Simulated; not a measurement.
Molecular dynamics on a 2×2×2 supercell (32 atoms) of LuGaN2 (ordering on rocksalt), relaxed with r2SCAN. Forces come from r2SCAN: a Nosé-Hoover thermostat at fixed volume, 200 K, steps of 1.5 fs. Computed, non-magnetic; the trajectory is short and the cell small, so nothing here is a converged average. The structure comes from a prototype and may be hypothetical.

```yaml
crystal:
  lattice:
    - [6.434118942, 0.0, 0.0]
    - [0.0, 6.434118942, 0.0]
    - [0.0, 0.0, 9.1090531467]
  atoms:
    - { symbol: Ga, position: [0.0, 0.0, 0.0] }
    - { symbol: "N", position: [0.0, 0.0, 0.25] }
    - { symbol: Lu, position: [0.25, 0.25, 0.25] }
    - { symbol: "N", position: [0.25, 0.25, 0.0] }
    - { symbol: Ga, position: [0.0, 0.0, 0.5] }
    - { symbol: "N", position: [0.0, 0.0, 0.75] }
    - { symbol: Lu, position: [0.25, 0.25, 0.75] }
    - { symbol: "N", position: [0.25, 0.25, 0.5] }
    - { symbol: Ga, position: [0.0, 0.5, 0.0] }
    - { symbol: "N", position: [0.0, 0.5, 0.25] }
    - { symbol: Lu, position: [0.25, 0.75, 0.25] }
    - { symbol: "N", position: [0.25, 0.75, 0.0] }
    - { symbol: Ga, position: [0.0, 0.5, 0.5] }
    - { symbol: "N", position: [0.0, 0.5, 0.75] }
    - { symbol: Lu, position: [0.25, 0.75, 0.75] }
    - { symbol: "N", position: [0.25, 0.75, 0.5] }
    - { symbol: Ga, position: [0.5, 0.0, 0.0] }
    - { symbol: "N", position: [0.5, 0.0, 0.25] }
    - { symbol: Lu, position: [0.75, 0.25, 0.25] }
    - { symbol: "N", position: [0.75, 0.25, 0.0] }
    - { symbol: Ga, position: [0.5, 0.0, 0.5] }
    - { symbol: "N", position: [0.5, 0.0, 0.75] }
    - { symbol: Lu, position: [0.75, 0.25, 0.75] }
    - { symbol: "N", position: [0.75, 0.25, 0.5] }
    - { symbol: Ga, position: [0.5, 0.5, 0.0] }
    - { symbol: "N", position: [0.5, 0.5, 0.25] }
    - { symbol: Lu, position: [0.75, 0.75, 0.25] }
    - { symbol: "N", position: [0.75, 0.75, 0.0] }
    - { symbol: Ga, position: [0.5, 0.5, 0.5] }
    - { symbol: "N", position: [0.5, 0.5, 0.75] }
    - { symbol: Lu, position: [0.75, 0.75, 0.75] }
    - { symbol: "N", position: [0.75, 0.75, 0.5] }
kpoints:
  mp_grid: { grid: [2, 2, 2] }
hamiltonian:
  xc: r2scan
scf:
  occupations: { method: fermi_dirac, width: 0.02 }
md:
  ensemble: nvt_nose_hoover
  temperature: 200
  timestep: 1.5
  n_steps: 20
  initial_velocities: maxwell_boltzmann
  seed: 9355
```

Command: `dft run input.yaml --threads 4 --pin off --max-ram 3686MiB --backend cpu --events-out ev --progress --plain --runs-dir out`. It ended after 7.6 min on 4 threads of Arm Neoverse V2, with other jobs on the host, load about 0.8 per core; peak host memory 3 GiB.

```csv
step,t (fs),T (K),free energy F from step 0 (meV/atom),kinetic energy (meV/atom),largest force (eV/Å)
0,0,200,0.0,25.0,0.00
1,1.5,199,0.2,24.9,0.23
2,3,194,0.7,24.3,0.45
3,4.5,188,1.5,23.5,0.66
4,6,180,2.5,22.5,0.84
5,7.5,171,3.7,21.4,1.00
6,9,162,4.9,20.2,1.14
7,10.5,153,5.9,19.2,1.23
8,12,146,6.8,18.3,1.29
9,13.5,141,7.5,17.6,1.32
10,15,138,7.8,17.3,1.30
11,16.5,138,7.9,17.2,1.24
12,18,139,7.7,17.5,1.15
13,19.5,143,7.2,17.9,1.03
14,21,148,6.6,18.6,0.88
15,22.5,154,5.9,19.3,0.88
16,24,160,5.2,20.0,0.89
17,25.5,165,4.5,20.7,0.90
18,27,170,4.0,21.3,0.90
```

The temperature starts at 200 K, is lowest at step 11 (138 K, 16.5 fs) and ends at 170 K. The atoms start on their lattice sites with kinetic energy alone, so much of it first passes into potential energy. By the last step the atoms have moved 0.09 Å in the root mean square, the drift of the whole cell taken out, 0.19 Å at most. The job's limit cut the run after 18 of 20 steps.

Positions (Å) and forces (eV/Å) at step 18:
```
Ga  -0.028  -0.004   0.106     0.031  -0.279  -0.121
N   -0.002  -0.003   2.137    -0.045   0.136   0.275
Lu   1.575   1.613   2.248     0.426   0.065   0.447
N    1.666   1.580  -0.003     0.249   0.023  -0.029
Ga   0.038  -0.011   4.576    -0.042  -0.323   0.626
N    0.007   0.018   6.686     0.045  -0.255   0.035
Lu   1.613   1.615   6.849     0.150  -0.345  -0.443
N    1.645   1.589   4.536     0.170  -0.143   0.157
Ga   0.030   3.143  -0.006    -0.183   0.401   0.583
N    0.014   3.206   2.214    -0.138   0.179   0.103
Lu   1.639   4.833   2.300    -0.841  -0.120  -0.289
N    1.503   4.797  -0.014     0.207  -0.014   0.096
Ga  -0.047   3.211   4.617    -0.087   0.001  -0.057
N    0.027   3.193   6.738    -0.095   0.252   0.329
Lu   1.643   4.815   6.838    -0.579   0.171  -0.183
N    1.560   4.855   4.534     0.132  -0.079   0.337
Ga   3.214  -0.020  -0.094    -0.004  -0.055  -0.320
N    3.223  -0.009   2.459    -0.033   0.379  -0.501
Lu   4.826   1.624   2.289    -0.200   0.125   0.163
N    4.918   1.659   0.001     0.121  -0.081  -0.040
Ga   3.170   0.006   4.508     0.008  -0.095  -0.347
N    3.259  -0.032   6.953    -0.397   0.357  -0.141
Lu   4.844   1.589   6.856    -0.154   0.055  -0.327
N    4.832   1.786   4.558    -0.037   0.112  -0.076
Ga   3.179   3.249   0.053     0.205  -0.012  -0.305
N    3.207   3.238   2.271     0.059  -0.259  -0.395
Lu   4.801   4.857   2.240     0.692  -0.424   0.299
N    4.785   4.822  -0.025    -0.413   0.391   0.133
Ga   3.209   3.221   4.524     0.179  -0.387   0.044
N    3.203   3.210   6.849     0.248   0.093  -0.161
Lu   4.830   4.803   6.807     0.409   0.053  -0.027
N    4.835   4.908   4.528    -0.083   0.077   0.136
```
